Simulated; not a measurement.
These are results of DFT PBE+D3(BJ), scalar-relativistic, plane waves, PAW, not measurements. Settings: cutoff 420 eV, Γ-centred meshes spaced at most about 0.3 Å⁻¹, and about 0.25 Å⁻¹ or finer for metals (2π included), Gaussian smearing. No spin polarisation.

All energies are static (0 K, no zero-point motion).

Two forms of PF2 were relaxed alike.

1. Space group Fm-3m (No. 225), cubic, a = 5.352 Å. P is surrounded by 8 F at 2.32 Å (long contacts); F has 4 P at 2.32 Å and 6 F at 2.68 Å (long contacts).

2. Space group P6/mmm (No. 191), hexagonal, a = 3.788 Å, c = 2.723 Å. P has 6 F at 2.19 Å and 2 P at 2.72 Å; around F lie 3 F at 2.19 Å, 3 P at 2.19 Å and 2 F at 2.72 Å.

**Question.** Which form is favoured at zero pressure, and by what margin per atom?

**Answer.** Cell 2 is lower, by 0.36 eV/atom. Cell 1 has the fluorite type, space group Fm-3m (No. 225), 12.8 Å³/atom and no gap on its mesh; cell 2 has space group P6/mmm (No. 191), 11.3 Å³/atom and no gap. Counting F atoms around P (those within 1.25 times the shortest such distance or 1.15 times the sum of covalent radii; the shortest distance is added where it is long for a bond), cell 1 has P 8 from 2.3 Å and cell 2 has P 6 from 2.2 Å. Both come from invented guesses.

In Fm-3m, P6/mmm an odd number of electrons in the primitive cell allows no gap without spin; a larger cell or a magnetic state could open one. A magnetic state wasn't ruled out in cells without spin, among them Fm-3m, P6/mmm. Cells relaxed within their symmetry can be saddle points.
